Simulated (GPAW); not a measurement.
Crystal: CuO.

```
Cu O
1.0
     3.17953    0.00000    0.00000
    -1.58977    2.75356    0.00000
     0.00000    0.00000    4.43149
Cu O
2 2
Direct
  0.00000 0.00000 0.00000
  0.00000 0.00000 0.50000
  0.33333 0.66667 0.25000
  0.66667 0.33333 0.75000
```

Measurements of this composition are mostly on another form, of space group No. 15.

- Program: GPAW 26.7.0
- Task: relaxation of cell and atoms
- Functional: SCAN
- Potentials or basis: GPAW PAW data sets (gpaw-data 1.2.1)
- Cutoff: 800 eV
- Basis: pw
- k mesh: 6 × 6 × 4
- Occupations: fermi-dirac, width 0.05 eV
- Spin: no spin polarisation

At the start: pressure -1.3 GPa; volume 9.70 Å³/atom.

Problem. Where does the relaxation end?

Solution. Over 23 steps the energy falls by 195.9 meV/atom and the volume is 9.34 Å³/atom (-3.7 %); space group P6_3/mmc (No. 194, to 0.05 Å).

The path:
| step | energy change (eV) | largest force (eV/Å) | pressure (GPa) | volume (Å³) |
| --- | --- | --- | --- | --- |
| 1 | 0.0000 | 0.0000 | -1.33 | 38.80 |
| 2 | -0.0558 | 0.0000 | -1.56 | 38.77 |
| 3 | -0.1582 | 0.0000 | -1.93 | 38.72 |
| 4 | -0.2899 | 0.0000 | -2.31 | 38.64 |
| 5 | -0.4356 | 0.0000 | -2.40 | 38.50 |
| 6 | -0.5686 | 0.0000 | -2.55 | 38.32 |
| 7 | -0.6782 | 0.0000 | -2.22 | 38.07 |
| 8 | -0.7495 | 0.0055 | -1.39 | 37.76 |
| 9 | -0.7830 | 0.0100 | -0.19 | 37.36 |
| 10 | -0.7584 | 0.0052 | 1.36 | 36.90 |
| 11 | -0.7589 | 0.0053 | 1.33 | 36.90 |
| 12 | -0.7600 | 0.0053 | 1.25 | 36.92 |
| 13 | -0.7615 | 0.0053 | 1.15 | 36.94 |
| 14 | -0.7634 | 0.0054 | 1.02 | 36.97 |
| 15 | -0.7654 | 0.0054 | 0.86 | 37.01 |
| 16 | -0.7677 | 0.0053 | 0.68 | 37.05 |
| 17 | -0.7701 | 0.0053 | 0.50 | 37.09 |
| 18 | -0.7729 | 0.0051 | 0.30 | 37.14 |
| 19 | -0.7757 | 0.0046 | 0.08 | 37.19 |
| 20 | -0.7787 | 0.0038 | -0.11 | 37.24 |
| 21 | -0.7812 | 0.0024 | -0.27 | 37.30 |
| 22 | -0.7832 | 0.0002 | -0.34 | 37.34 |
| 23 | -0.7836 | 0.0028 | -0.26 | 37.35 |

Final structure:
```cif
data_structure
_symmetry_space_group_name_H-M 'P 1'
_symmetry_Int_Tables_number 1
_cell_length_a 2.9205
_cell_length_b 2.9205
_cell_length_c 5.0564
_cell_angle_alpha 90.000
_cell_angle_beta 90.000
_cell_angle_gamma 120.000
_cell_volume 37.35
loop_
_atom_site_label
_atom_site_type_symbol
_atom_site_fract_x
_atom_site_fract_y
_atom_site_fract_z
_atom_site_occupancy
Cu1 Cu 0.00000 0.00000 0.00000 1
Cu2 Cu 0.00000 0.00000 0.50000 1
O1 O 0.33333 0.66667 0.25138 1
O2 O 0.66667 0.33333 0.74862 1
```

Caveat: the k mesh is coarse (spacing up to 0.38 Å⁻¹), so the values aren't converged; with this Cu data set, volumes or pressures lay over 1.5 % or 2 GPa off other programs in two to four cells of ten; the real-space grid changes only in steps as the cell moves; the PAW data sets were made with another functional, which shifts forces and pressure a little; the run has no spin polarisation.

Timing: the SCAN cell relaxation behind this (4 atoms in its input) took 15 min of wall time on one thread of AMD EPYC 9R45 (Zen 5). The host was shared, so the time is rough.
